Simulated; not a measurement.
What strain does to GaP (wurtzite)

GaP (wurtzite), relaxed with r2SCAN. Space group P6_3mc (No. 186), hexagonal; a = 3.842 Å, c = 6.337 Å in the conventional setting, 20.25 Å³ an atom. Ga is surrounded by 4 P at 2.36–2.37 Å; P is surrounded by 4 Ga at 2.36–2.37 Å.

The axes x, y and z are those of this cell:
```yaml
crystal:
  lattice:
    - [3.84211, 0.00000, 0.00000]
    - [-1.92106, 3.32737, 0.00000]
    - [0.00000, 0.00000, 6.33699]
  atoms:
    - { symbol: Ga, position: [0.33333, 0.66667, 0.00059] }
    - { symbol: Ga, position: [0.66667, 0.33333, 0.50059] }
    - { symbol: P, position: [0.33333, 0.66667, 0.37441] }
    - { symbol: P, position: [0.66667, 0.33333, 0.87441] }
```

Unstrained: With PBE the gap is 1.371 eV and direct, at Γ. With r2SCAN the gap is 1.740 eV and direct, at Γ. The HSE06 gap is direct at Γ: 2.175 eV. Meshes: PBE 12×12×4, r2SCAN 12×12×4, HSE06 6×6×4. Strains are changes of length per length, and xy shears are angles. After each strain the atoms were relaxed again with r2SCAN within the symmetry that the strain leaves, so tilts or polar shifts that break it weren't tested; points keep the names that they have in the unstrained zone. No spin polarisation and no zero-point or thermal motion; the cell was built from a prototype and may be hypothetical.

Changes of the least gap in eV (an overlap counts as a negative gap):

| strain | volume change (%) | space group | PBE | r2SCAN | HSE06 | energy rise, r2SCAN (meV/atom) |
| --- | --- | --- | --- | --- | --- | --- |
| uniaxial +2.17 % along z | +2.2 | P6_3mc | +0.139 | +0.070 | +0.117 | 5.7 |
| xy shear, engineering strain (angle) +4.51 % | -0.1 | P2_1 | -0.296 | -0.438 | – | 7.5 |

Uniaxial +2.17 % along z, other directions held. HSE06: the gap goes from 2.175 to 2.292 eV (+0.117 eV); it turns from direct (Γ) to indirect (Γ → (0, 1/3, 1/4)); least and direct gap lie within 0.04 eV, so its kind isn't settled; with r2SCAN the top three valence levels at Γ, grouped 2+1 from the top over 195 meV, become 2+1 over 338 meV. Stress change with r2SCAN, compression positive: xx -0.67, yy -0.67, zz -4.08 GPa.

Xy shear, engineering strain (angle) +4.51 %. r2SCAN: the gap goes from 1.740 to 1.302 eV (-0.438 eV); it turns from direct (Γ) to indirect (Γ → M [(-1/2, -1/2, 0)]); with r2SCAN the top three valence levels at Γ, grouped 2+1 from the top over 195 meV, become 1+1+1 over 353 meV. Stress change with r2SCAN, compression positive: xx -0.04, yy +0.18, zz -0.04, xy -2.64 GPa.

The meshes of the hybrids are coarse, so their gaps aren't converged to the digits shown.

The splittings at Γ are without spin-orbit coupling, which regroups them where it is of like size or larger.

Wall times with 4 atoms in the input: PBE single point (3 runs), 3.5 to 12 s each; r2SCAN single point (3 runs), 7.5 to 27 s each; HSE06 single point (2 runs), 71 s to 2.7 min each. They ran on 2 to 4 threads of Intel Xeon Platinum 8375C (Ice Lake), where recorded. Launch command of the longest: `dft run input.yaml --threads 2 --pin off --max-ram 2211MiB --backend cpu --events-out ev --progress --plain --runs-dir out`. The times give a sense of scale, and aren't a controlled comparison. Some hosts were shared, so the times are rough. The program was a development build.
